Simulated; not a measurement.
# How the conductance of Co/BN/Ni changes with thickness, part 3 of 10

Aim: the conductance of Co/BN/Ni junctions as the barrier thickens. The lower electrode is Co hcp(0001), the upper one Ni fcc(111); the barrier is BN zinc blende(111) (whole bilayers). In the first transport cell, after relaxation, the nearest pair of electrode and barrier is Co–N at 1.95 Å, along the normal, at the lower face and Ni–B at 2.40 Å, at a slant, at the upper one. All share a net of side 2.528 Å, which strains the lower electrode by +1.5 %, the upper one by +1.6 % and the barrier by -1.5 %, against typed lattice constants near PBE's. The first steps treat the bulk electrodes alone.

PBE DFT, plane waves, PAW files (the session's first sound run).

So far: The structure; The strained electrode, 2 atoms, electrode Co hcp(0001); The strained electrode, 3 atoms, electrode Ni fcc(111).

## (4) Relaxation

System of this step: Co/BN/Ni. The cell holds 16 atoms: 4 Co, 4 N, 4 B and 4 Ni. Its edges and angles: a = 2.528 Å, b = 2.528 Å, c = 38.465 Å, α = 90.0°, β = 90.0°, γ = 120.0°. Vacuum lies along c.

Tunnelling depends exponentially on distance, so the interfaces are relaxed first. A short slab in vacuum serves: only the barrier and the layers next to it are taken over, and later cells can add or drop layers in the barrier's middle. The dipole correction removes the field that unlike faces would set up across the vacuum.

The input, input.yaml:

```yaml
crystal:
  lattice:
    - [2.528, 0.0, 0.0]
    - [-1.264, 2.1893122208, 0.0]
    - [0.0, 0.0, 38.4650898796]
  atoms:
    - { symbol: Co, position: [0.0, 0.0, 0.2079807957], spin: 1.7 }
    - { symbol: Co, position: [0.33333333, 0.66666667, 0.259806342], spin: 1.7 }
    - { symbol: Co, position: [0.0, 0.0, 0.3116318883], spin: 1.7 }
    - { symbol: Co, position: [0.33333333, 0.66666667, 0.3634574347], spin: 1.7 }
    - { symbol: "N", position: [0.33333333, 0.66666667, 0.4159725856] }
    - { symbol: B, position: [0.66666667, 0.33333333, 0.4297380296] }
    - { symbol: "N", position: [0.66666667, 0.33333333, 0.4710343615] }
    - { symbol: B, position: [0.0, 0.0, 0.4847998055] }
    - { symbol: "N", position: [0.0, 0.0, 0.5260961375] }
    - { symbol: B, position: [0.33333333, 0.66666667, 0.5398615815] }
    - { symbol: "N", position: [0.33333333, 0.66666667, 0.5811579135] }
    - { symbol: B, position: [0.66666667, 0.33333333, 0.5949233575] }
    - { symbol: Ni, position: [0.0, 0.0, 0.6352543299], spin: 0.7 }
    - { symbol: Ni, position: [0.33333333, 0.66666667, 0.687509288], spin: 0.7 }
    - { symbol: Ni, position: [0.66666667, 0.33333333, 0.7397642462], spin: 0.7 }
    - { symbol: Ni, position: [0.0, 0.0, 0.7920192043], spin: 0.7 }
magnetization:
  spin_polarized: true
kpoints:
  mp_grid: { grid: [12, 12, 1] }
scf:
  occupations: { method: fermi_dirac, width: 0.1 }
  max_iter: 150
hamiltonian:
  xc: pbe
efield:
  axis: 3
  dipole_correction: true
relax:
  f_tol: 0.04
  max_steps: 60
output:
  forces: true
```

On the command line:

```console
$ dft run input.yaml --threads 4 --pin off --max-ram 12288MiB --backend cpu --events-out ev --progress --plain --runs-dir out
```

Numbers of over 12 decimals in the logs are rounded to 6 here.

The program printed:

```text
[...]
Crystal: 16 atoms, lattice volume = 212.888 Å³
Basis set: ecut = 420 eV, 4191 PW (Γ), exchange–correlation on 36×36×540 points (8 copies of the dense FFT grid, shifted against one another)
Bands: 109, of which v1, the nominal top of the filled ones, is band 86 counted from 1 (85 counted from 0)
Symmetry: 6 space group operations
k-points: 19 of 144 (time reversal used)
[...]
Starting moments: Σ|m| = 9.6 μB on 8 of 16 sites
[...]
SCF iter   1: F=—  HF=-46027.709843 eV  |F-HF|=—  |Δ(HF+E_count)|=         —  Δρ=6.38e-2 (↑4.40e-2 ↓6.38e-2)  dr2=4.02e1  dr2_m=9.59e-1  M=9.711 μB ∫|m|=10.078 μB  β_m=1.00  ethr=3.10e-3  p=0.000 e·Å  D=3.26e-8 V/Å  ΔV_dip=-0.00 eV  dr2_dipole=4.04e0  V_vac-E_F(+/−)=7.61/7.61 eV  ⟨swp⟩=7.4  Hψ=17646  notcnv=0  defer=186
[...]
efield: sawtooth ramp at fractional position 0.9500 (placed from the atoms, in the widest stretch of the axis that holds none; the zero of the levels goes with the place), width 0.1000; the density the first Hamiltonian is built on has a dipole p = 0.000 e·Å; the dipole correction subtracts the counter field D = 3.26e-8 V/Å, which shifts the + side's vacuum level by -0.00 eV against the − side's; the planar-averaged density in the ramp window peaks in size at 1.4e-5 e/Å³
[...]
spin=Collinear: LDOS preconditioning applied to the charge; magnetization (m = ρ↑ − ρ↓) channel mixes plain (no charge-response kernel on spin).
SCF iter   2: F=—  HF=-46024.329531 eV  |F-HF|=—  |Δ(HF+E_count)|=    3.38e0  Δρ=2.34e-2 (↑2.33e-2 ↓2.34e-2)  dr2=1.05e1  dr2_m=8.51e-2  M=9.655 μB ∫|m|=10.362 μB  β_m=0.38  ethr=3.10e-3  p=0.003 e·Å  D=2.22e-3 V/Å  ΔV_dip=-0.09 eV  dr2_dipole=7.19e-2  V_vac-E_F(+/−)=6.48/6.56 eV  ⟨swp⟩=2.3  Hψ=7379  notcnv=0  defer=333
density mixer auto → msr1: a metal under ldos (density of states about μ 2.58 of a free-electron gas's, 32 screened modes)
SCF iter   3: F=—  HF=-46026.779439 eV  |F-HF|=—  |Δ(HF+E_count)|=    2.45e0  Δρ=1.32e-2 (↑1.32e-2 ↓1.18e-2)  dr2=2.74e0  dr2_m=5.05e-2  M=9.490 μB ∫|m|=10.386 μB  β_m=0.45  ethr=3.10e-3  p=0.001 e·Å  D=9.51e-4 V/Å  ΔV_dip=-0.04 eV  dr2_dipole=3.56e-1  V_vac-E_F(+/−)=5.75/5.79 eV  ⟨swp⟩=2.8  Hψ=7026  notcnv=0  defer=339
[...]
SCF iter  22: F=-46028.631128 eV  HF=-46028.631152 eV  |F-HF|=2.42e-5  |Δ(HF+E_count)|=   5.36e-7  Δρ=3.35e-5 (↑1.86e-5 ↓3.35e-5)  dr2=1.38e-5  dr2_m=3.11e-7  M=8.547 μB ∫|m|=9.487 μB  ethr=5.38e-9  p=-0.003 e·Å  D=-2.62e-3 V/Å  ΔV_dip=0.10 eV  dr2_dipole=1.07e-5  V_vac-E_F(+/−)=5.01/4.91 eV  ⟨swp⟩=2.7  Hψ=13779  notcnv=0
SCF 1 converged in 22 iterations: F = -46028.631128 eV  dr2 = 1.38e-5
[...]
relax step   1: F+E_penalty+E_count = -46028.63112797 eV  Δ(F+E_penalty+E_count) = +0.000e0 eV  max|allowed force component| = 2.082e0 eV/Å  Δτ_max = 0.0000 Å  (22 SCF iters, dr2 threshold 4.00e-5 eV, accepted)
[...]
SCF iter   1: F=—  HF=-46028.914892 eV  |F-HF|=—  |Δ(HF+E_count)|=         —  Δρ=8.37e-3 (↑7.52e-3 ↓8.37e-3)  dr2=3.92e-1  dr2_m=7.87e-2  M=8.461 μB ∫|m|=9.409 μB  β_m=1.00  ethr=2.31e-4  p=-0.003 e·Å  D=-2.62e-3 V/Å  ΔV_dip=0.10 eV  dr2_dipole=4.33e-1  V_vac-E_F(+/−)=5.01/4.90 eV  ⟨swp⟩=1.8  Hψ=16637  notcnv=0  defer=311
efield: sawtooth ramp at fractional position 0.9500 (handed on by an earlier solve), width 0.1000; the density the first Hamiltonian is built on has a dipole p = -0.003 e·Å; the dipole correction subtracts the counter field D = -2.62e-3 V/Å, which shifts the + side's vacuum level by +0.10 eV against the − side's; the planar-averaged density in the ramp window peaks in size at 1.2e-5 e/Å³
[...]
SCF iter   2: F=—  HF=-46028.912107 eV  |F-HF|=—  |Δ(HF+E_count)|=   2.79e-3  Δρ=3.39e-3 (↑3.39e-3 ↓3.16e-3)  dr2=1.72e-1  dr2_m=2.69e-3  M=8.432 μB ∫|m|=9.389 μB  β_m=0.34  ethr=2.28e-4  p=-0.005 e·Å  D=-4.21e-3 V/Å  ΔV_dip=0.16 eV  dr2_dipole=1.79e-1  V_vac-E_F(+/−)=5.03/4.87 eV  ⟨swp⟩=1.8  Hψ=5216  notcnv=0  defer=344
[...]
SCF iter  10: F=-46028.908768 eV  HF=-46028.908836 eV  |F-HF|=6.81e-5  |Δ(HF+E_count)|=   3.81e-7  Δρ=7.21e-5 (↑3.98e-5 ↓7.21e-5)  dr2=6.98e-5  dr2_m=9.85e-7  M=8.419 μB ∫|m|=9.383 μB  ethr=5.81e-8  p=-0.003 e·Å  D=-2.65e-3 V/Å  ΔV_dip=0.10 eV  dr2_dipole=5.11e-7  V_vac-E_F(+/−)=5.00/4.90 eV  ⟨swp⟩=3.0  Hψ=12115  notcnv=0
SCF 2 converged in 10 iterations: F = -46028.908768 eV  dr2 = 6.98e-5
relax step   2: F+E_penalty+E_count = -46028.90876787 eV  Δ(F+E_penalty+E_count) = -2.776e-1 eV  max|allowed force component| = 1.332e0 eV/Å  Δτ_max = 0.0773 Å  (10 SCF iters, dr2 threshold 1.00e-4 eV, accepted)
[...]
SCF iter  12: F=-46029.085440 eV  HF=-46029.085492 eV  |F-HF|=5.24e-5  |Δ(HF+E_count)|=   3.67e-7  Δρ=3.17e-5 (↑1.98e-5 ↓3.17e-5)  dr2=3.87e-5  dr2_m=1.40e-7  M=8.377 μB ∫|m|=9.368 μB  ethr=2.07e-8  p=-0.003 e·Å  D=-2.82e-3 V/Å  ΔV_dip=0.11 eV  dr2_dipole=1.43e-5  V_vac-E_F(+/−)=4.99/4.89 eV  ⟨swp⟩=2.0  Hψ=9995  notcnv=0
SCF 3 converged in 12 iterations: F = -46029.085440 eV  dr2 = 3.87e-5
relax step   3: F+E_penalty+E_count = -46029.08543952 eV  Δ(F+E_penalty+E_count) = -1.767e-1 eV  max|allowed force component| = 5.389e-1 eV/Å  Δτ_max = 0.1377 Å  (12 SCF iters, dr2 threshold 1.00e-4 eV, accepted)
[...]
relax step   4: F+E_penalty+E_count = -46029.09971221 eV  Δ(F+E_penalty+E_count) = -1.427e-2 eV  max|allowed force component| = 6.772e-2 eV/Å  Δτ_max = 0.0553 Å  (9 SCF iters, dr2 threshold 4.75e-5 eV, accepted)
[...]
relax step   5: F+E_penalty+E_count = -46029.09840680 eV  Δ(F+E_penalty+E_count) = +1.305e-3 eV  max|allowed force component| = 1.732e-1 eV/Å  Δτ_max = 0.0173 Å  (13 SCF iters, rejected (line search))
SCF iter   1: F=—  HF=-46029.100148 eV  |F-HF|=—  |Δ(HF+E_count)|=         —  Δρ=1.41e-3 (↑1.34e-3 ↓1.41e-3)  dr2=4.30e-3  dr2_m=2.81e-3  M=8.456 μB ∫|m|=9.453 μB  β_m=1.00  ethr=2.39e-5  p=-0.003 e·Å  D=-2.89e-3 V/Å  ΔV_dip=0.11 eV  dr2_dipole=1.66e-3  V_vac-E_F(+/−)=4.99/4.88 eV  ⟨swp⟩=3.4  Hψ=9020  notcnv=0  defer=359
[...]
SCF iter  12: F=-46029.100153 eV  HF=-46029.100153 eV  |F-HF|=2.26e-8  |Δ(HF+E_count)|=   3.49e-9  Δρ=1.73e-6 (↑6.14e-7 ↓1.73e-6)  dr2=2.68e-8  dr2_m=1.06e-9  M=8.444 μB ∫|m|=9.443 μB  ethr=6.44e-12  p=-0.003 e·Å  D=-2.87e-3 V/Å  ΔV_dip=0.11 eV  dr2_dipole=1.59e-10  V_vac-E_F(+/−)=5.00/4.88 eV  ⟨swp⟩=2.6  Hψ=11801  notcnv=0
SCF 6 converged in 12 iterations: F = -46029.100153 eV  dr2 = 2.68e-8
relax step   6: F+E_penalty+E_count = -46029.10015307 eV  Δ(F+E_penalty+E_count) = -4.409e-4 eV  max|allowed force component| = 1.391e-2 eV/Å  Δτ_max = 0.0048 Å  (12 SCF iters, accepted)
an SCF from ferrimagnetic starting moments (1.82, 1.78, 1.70, 1.70, 0.00, 0.00, 0.00, 0.00, 0.00, 0.00, 0.00, 0.00, 0.70, 0.70, -0.73, -0.74 Bohr magnetons, atom by atom) was not made, so that it is not known whether that order lies lower: the deck asks for what bars it, or types moments that do (magnetization.spin_polarized, in the input reference, names some of the keys), or the run goes by scf.lower_state_search: light, the default, which as a rule tries one only behind a close that has lost an order of both signs, or on which an open d or half-filled 4f shell of a PAW file has lost a moment that was set nearer to Hund's than to what is left; [rest of the remark cut]
SCF converged after 12 iterations
Magnetization: 8.4443 μB (90.2222 up, 81.7778 down)
Absolute magnetization: 9.4479 μB (∫|ρ↑−ρ↓|, with the PAW one-centre terms)
[...]
Per-site moments (μB) at R_I (Å): [(1.798694, 1.000305), (1.765274, 1.000305), (1.613649, 1.001495), (1.327456, 0.805271), (-0.00780651, 0.631700), (0.00364404, 0.631700), (-0.00194668, 0.636017), (1.8414861477710264e-5, 0.636017), (-0.000913734, 0.636031), (-0.00066345, 0.636031), (-0.00157967, 0.638359), (-0.00591152, 0.638359), (0.210041, 0.988501), (0.626547, 1.024298), (0.734127, 1.014334), (0.741224, 1.014334)]
Free energy (F): -46029.100153 eV
[...]
Internal energy: -46028.728618 eV  (E = F + TS)
E sigma→0 (E₀):  -46028.914385 eV
Entropy (-TS):   -0.371536 eV (-23.221 meV/atom)
Fermi energy:    8.457808 eV
Dipole field:    D = -0.002849 V/Å  (p = -0.003352 e·Å, saw-weighted, corrected)
Work function:   Φ+ = 4.9952 eV   Φ− = 4.8857 eV
Levels:          The Fermi level and band energies are counted from a zero that moves with the ramp; work functions are not
[...]
--- Forces (eV/Å), atoms counted from 1 ---
  atom   1  Co     0.00000000    -0.00000000    -0.00057465
  atom   2  Co    -0.00000000    -0.00000000    -0.00299948
  atom   3  Co     0.00000000     0.00000000     0.00274975
  atom   4  Co     0.00000000    -0.00000000    -0.00164274
  atom   5  N      0.00000000     0.00000000     0.00711003
  atom   6  B     -0.00000000     0.00000000    -0.00367539
  atom   7  N      0.00000000     0.00000000    -0.00209895
  atom   8  B      0.00000000     0.00000000     0.00436618
  atom   9  N      0.00000000    -0.00000000    -0.00708982
  atom  10  B      0.00000000     0.00000000     0.00428879
  atom  11  N      0.00000000    -0.00000000    -0.01391456
  atom  12  B      0.00000000     0.00000000     0.00199584
  atom  13  Ni     0.00000000    -0.00000000     0.01075840
  atom  14  Ni     0.00000000     0.00000000     0.00236870
  atom  15  Ni     0.00000000    -0.00000000    -0.00111868
  atom  16  Ni    -0.00000000     0.00000000    -0.00056034
  max |Σ_I F_I| component: 3.69e-5 eV/Å
--- Relaxed structure (6 steps of the walk, 5 accepted, 0 SCFs on fresh bases) ---
  F+E_penalty+E_count = -46029.10015307 eV   max|allowed force component| = 1.391e-2 eV/Å
  atoms:
    - { symbol: Co, position: [-1.436957467384055e-17, -2.949029909160573e-17, 0.209449] }
    - { symbol: Co, position: [0.333333, 0.666667, 0.259795] }
    - { symbol: Co, position: [-1.5397280139046072e-17, -2.949029909160572e-17, 0.312735] }
    - { symbol: Co, position: [0.333333, 0.666667, 0.363175] }
    - { symbol: N, position: [0.333333, 0.666667, 0.413927] }
    - { symbol: B, position: [0.666667, 0.333333, 0.425979] }
    - { symbol: N, position: [0.666667, 0.333333, 0.468364] }
    - { symbol: B, position: [-2.839511802763184e-17, -2.949029909160569e-17, 0.481287] }
    - { symbol: N, position: [-2.678614730175582e-17, -2.94902990916057e-17, 0.523154] }
    - { symbol: B, position: [0.333333, 0.666667, 0.536079] }
    - { symbol: N, position: [0.333333, 0.666667, 0.578119] }
    - { symbol: B, position: [0.666667, 0.333333, 0.591492] }
    - { symbol: Ni, position: [-2.599730340799614e-18, -2.9490299091605714e-17, 0.640903] }
    - { symbol: Ni, position: [0.333333, 0.666667, 0.693549] }
    - { symbol: Ni, position: [0.666667, 0.333333, 0.745776] }
[...]
```

Run time: 1.8 min. Hardware: 4 threads of Intel Xeon 6975P-C (Granite Rapids), shared host; peak memory 1.6 GiB; 6.8 min of CPU time.

The steps of the relaxation:

```
step  energy less that of the first step (eV)  largest force component (eV/Å)
   1                                   0.0000                          2.0816
   2                                  -0.2776                          1.3320
   3                                  -0.4543                          0.5389
   4                                  -0.4686                          0.0677
   5                                  -0.4673                          0.1732
   6                                  -0.4690                          0.0139
```

Relaxation step 5 was tried and not accepted.

The run keeps the 6 symmetry operations that it works with, so distortions that break them were not tested.

The atoms that moved most (Å):

```
atom     dx     dy      dz  length
Ni14  0.000  0.000   0.232   0.232
Ni15  0.000  0.000   0.231   0.231
Ni13  0.000  0.000   0.217   0.217
Ni16  0.000  0.000   0.200   0.200
 B10  0.000  0.000  -0.145   0.145
  B6  0.000  0.000  -0.145   0.145
  B8  0.000  0.000  -0.135   0.135
 B12  0.000  0.000  -0.132   0.132
```

Numbers from this step:

```
free energy               : -46029.1002 eV
Fermi energy              : 8.458 eV
magnetization             : 8.444 μB
absolute magnetization    : 9.448 μB
work function, upper face : 4.995 eV
work function, lower face : 4.886 eV
dipole moment             : -0.003352 e·Å
dipole field              : -0.002849 V/Å
```

The largest force component on a free atom ends at 0.014 eV/Å. The work functions of the outer faces are 4.89 and 5.00 eV.

[end of part 3 of 10]

[Logs are printed without paths, hosts, clocks, repeated set-up lines and the standing remarks that a program may print on its own settings, such as how far it seeks lower states.]

[Hosts, paths, dates, database ids (printed as entryN), source tags and the programs' standing remarks are cut or masked in the printed files.]
